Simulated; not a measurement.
**Two states of ReCl₃**

```
Re Cl
1.0
     3.49300    6.05005    0.00000
    -3.49300    6.05005    0.00000
     0.00000    0.00000    3.96463
Re Cl
2 6
Cartesian
  -0.0003 4.0336 0.9912
  -0.0003 8.0665 2.9735
  -1.8352 7.8759 0.9912
  -0.7524 2.3486 2.9735
  1.0828 6.5728 0.9912
  1.8352 4.2241 2.9735
  0.7524 9.7515 0.9912
  -1.0828 5.5273 2.9735
```

Method: r2SCAN, with U_eff = 3.88 eV on Re d (all-electron-ortho-atomic projectors); PAW, plane waves to 500 eV, 3×3×5 Γ-centred mesh, fermi-dirac occupations (width 0.1 eV), atoms fixed.

State A: Re1 along (0.00, 0.00, 1.00), Re2 along (0.00, 0.00, 1.00) (spinors with spin-orbit coupling). State B: Re1 along (0.00, 0.00, 1.00), Re2 along (0.00, 0.00, -1.00) (spinors with spin-orbit coupling).

**Question.** Compare the two self-consistent states.

**Answer.** State B is lower by 4.7 meV an atom at zero smearing; in free energy at this smearing B lies -1.0 meV an atom from A. So small a gap isn't resolved on this mesh where a state is a metal.

```json
{"state": "A", "free energy (meV/atom)": "1.0", "largest moment in a small sphere (μB)": "2.77", "net moment (μB/cell)": "7.80", "gap on mesh (eV)": "metal", "pressure (GPa)": "4.5", "largest force (eV/Å)": "0.61"}
{"state": "B", "free energy (meV/atom)": "0.0", "largest moment in a small sphere (μB)": "2.66", "net moment (μB/cell)": "0.00", "gap on mesh (eV)": "0.23", "pressure (GPa)": "3.9", "largest force (eV/Å)": "0.72"}
```

Origin: a known structure type with other elements, at an estimated volume, so it need not be a known compound. Caveats: the k mesh is coarse if the cell is a metal; the gap is not wide against the smearing.

Cost: of two timed runs behind this (inputs of 8 atoms), the shorter took 2.5 min of wall time and the longer 3.5 min, on 4 threads (processor not recorded). The program was a development build.
